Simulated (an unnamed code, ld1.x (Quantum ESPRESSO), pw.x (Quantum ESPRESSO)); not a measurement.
**Equation-of-state test of one ultrasoft potential (silicon (Si))**

silicon (Si), ultrasoft, made with ld1.x (Quantum ESPRESSO) 7.5 (PBEsol, scalar-relativistic). Core [Ne], reference 3s2 3p2. Waves: 3s (bound): rcut 1.60, rcutus 2.15 bohr; 3s channel at 3.7 Ry: rcut 1.60, rcutus 2.15 bohr; 3p (bound): rcut 1.75, rcutus 2.25 bohr; 3p channel at 0.25 Ry: rcut 1.75, rcutus 2.25 bohr; 3d channel at 0.25 Ry: rcut 1.55, rcutus 1.95 bohr. Local part: all-electron potential smoothed inside 1.85 bohr (lloc = -2). Core correction: none. Augmentation charge: built from norm-conserving waves at rcut, not smoothed further.

Crystal test: fcc Si in pw.x 7.5, no spin, 15³ k-points, Fermi–Dirac smearing 0.01 Ry, cutoffs 40/600 Ry. The reference is all-electron LAPW (unnamed code) with the same functional, mesh and smearing; V0 and B0 come from Birch–Murnaghan fits to the pressures at five volumes. Errors are pseudo minus all-electron; Δ is the rms difference of the E(V) curves that follow from these fits, minima aligned, over ±6 % about the mean V0. Mesh and smearing are coarse, so the numbers serve the comparison and aren't converged zero-temperature values; the lattice is a test structure that the element need not adopt.

| V (Å³/atom) | P all-electron (GPa) | P pseudo (GPa) |
| --- | --- | --- |
| 13.301 | 5.73 | 6.66 |
| 13.651 | 2.91 | 3.77 |
| 14.001 | 0.43 | 1.24 |
| 14.351 | -1.75 | -0.99 |
| 14.701 | -3.67 | -2.96 |

All-electron: a0 = 3.832 Å (V0 = 14.07 Å³/atom), B0 = 91.1 GPa.

Pseudopotential: mean pressure error (GPa): +0.81; a0 (Å): 3.843; a0 error (%): +0.29; B0 error (%): -1.2; Δ (meV/atom): 2.4.

Task: At the middle volume, how do free energy and pressure move when the wave cutoff is lowered (ecutrho held at 600 Ry)?

Result:

```json
{"cutoff (Ry)": "18", "shift of F (meV/atom)": "+9.4", "shift of P (GPa)": "-0.10"}
{"cutoff (Ry)": "24", "shift of F (meV/atom)": "+2.1", "shift of P (GPa)": "-0.05"}
{"cutoff (Ry)": "32", "shift of F (meV/atom)": "+0.2", "shift of P (GPa)": "-0.00"}
```

Input at the middle volume:

```
&control
  calculation='scf', prefix='x', pseudo_dir='./', outdir='./tmp', tstress=.true., disk_io='none'
/
&system
  ibrav=0, nat=1, ntyp=1, ecutwfc=40, ecutrho=600, nbnd=9,
  occupations='smearing', smearing='fd', degauss=0.01
/
&electrons
  conv_thr=1e-09, mixing_beta=0.4, electron_maxstep=70
/
ATOMIC_SPECIES
Si 1.0 Si.UPF
CELL_PARAMETERS angstrom
  0.00000000 1.91297673 1.91297673
  1.91297673 0.00000000 1.91297673
  1.91297673 1.91297673 0.00000000
ATOMIC_POSITIONS crystal
Si 0.0000 0.0000 0.0000
K_POINTS automatic
15 15 15 0 0 0
```

```bash
pw.x < Si.scf.in > Si.scf.out
```

Lines of the output:

```
Message from routine setup:
     using ibrav=0 with symmetry is DISCOURAGED, use correct ibrav instead
     lattice parameter (alat)  =       5.1124  a.u.
     unit-cell volume          =      94.4834 (a.u.)^3
     number of electrons       =         4.00
     number of Kohn-Sham states=            9
     kinetic-energy cutoff     =      40.0000  Ry
     charge density cutoff     =     600.0000  Ry
     scf convergence threshold =      1.0E-09
     Exchange-correlation= PBESOL
     number of k points=   120  Fermi-Dirac smearing, width (Ry)=  0.0100
     iteration #  1     ecut=    40.00 Ry     beta= 0.40
     total energy              =      -7.86028341 Ry
     estimated scf accuracy    <       0.00365523 Ry
     iteration #  2     ecut=    40.00 Ry     beta= 0.40
     total energy              =      -7.85995530 Ry
     estimated scf accuracy    <       0.00114488 Ry
     iteration #  3     ecut=    40.00 Ry     beta= 0.40
     total energy              =      -7.86001838 Ry
     estimated scf accuracy    <       0.00000264 Ry
     iteration #  4     ecut=    40.00 Ry     beta= 0.40
     total energy              =      -7.86002990 Ry
     estimated scf accuracy    <       0.00000028 Ry
     iteration #  5     ecut=    40.00 Ry     beta= 0.40
     total energy              =      -7.86003231 Ry
     estimated scf accuracy    <       0.00000016 Ry
     iteration #  6     ecut=    40.00 Ry     beta= 0.40
     total energy              =      -7.86003626 Ry
     estimated scf accuracy    <       0.00000002 Ry
     iteration #  7     ecut=    40.00 Ry     beta= 0.40
     total energy              =      -7.86003624 Ry
     estimated scf accuracy    <          2.0E-09 Ry
     iteration #  8     ecut=    40.00 Ry     beta= 0.40
     the Fermi energy is    11.1400 ev
!    total energy              =      -7.86003627 Ry
     estimated scf accuracy    <          1.5E-10 Ry
     smearing contrib. (-TS)   =      -0.00196458 Ry
     The total energy is F=E-TS. E is the sum of the following terms:
     one-electron contribution =       4.72103291 Ry
     hartree contribution      =       0.02704368 Ry
     xc contribution           =      -2.45984807 Ry
     ewald contribution        =     -10.14630021 Ry
     convergence has been achieved in   8 iterations
          total   stress  (Ry/bohr**3)                   (kbar)     P=       12.37
     Message from routine punch:
     Nothing written, as per user request (disk_io='none')
```

The run at the middle volume (120 k-points, 8 iterations) took about 8.2 s on one core of a shared host (Intel(R) Xeon(R) Platinum 8488C, 192 threads, 744 GiB, load 59).
